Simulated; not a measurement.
# TiO: equation of state with PBE

The system is TiO.

```
Ti O
1.0
     3.00939    0.00000    0.00000
     0.00000    3.00939    0.00000
     0.00000    0.00000    3.68042
Ti O
1 1
Direct
  0.00000 0.00000 0.00000
  0.00000 0.00000 0.50000
```

The cell was built by a generator and needn't be a form met in nature.

- Program: an electronic-structure code
- Task: equation of state
- Functional: PBE
- Potentials or basis: built-in PAW
- Cutoff: 420 eV
- Density cutoff: 1680 eV
- k mesh: 9 × 9 × 7
- Occupations: fermi-dirac, width 0.05 eV
- Spin: no spin polarisation

```
Equilibrium volume                        : 16.68 Å³/atom
Bulk modulus at fixed shape and positions : 122 GPa
Pressure derivative of the bulk modulus   : 4.2
```

Energy against volume, from the lowest point:
```tsv
volume (Å³/atom)	energy (meV/atom)
15.666	26.30
15.999	11.47
16.332	2.91
16.666	0.00
16.999	2.19
17.332	8.97
17.666	19.89
```

All runs of the series together: 9.8 s on 2 threads of Arm Neoverse V1 (shared host).

Caveat: the cell was scaled at fixed shape and fractional positions, which overstates the stiffness of a crystal with free parameters, most of all of layers and chains.
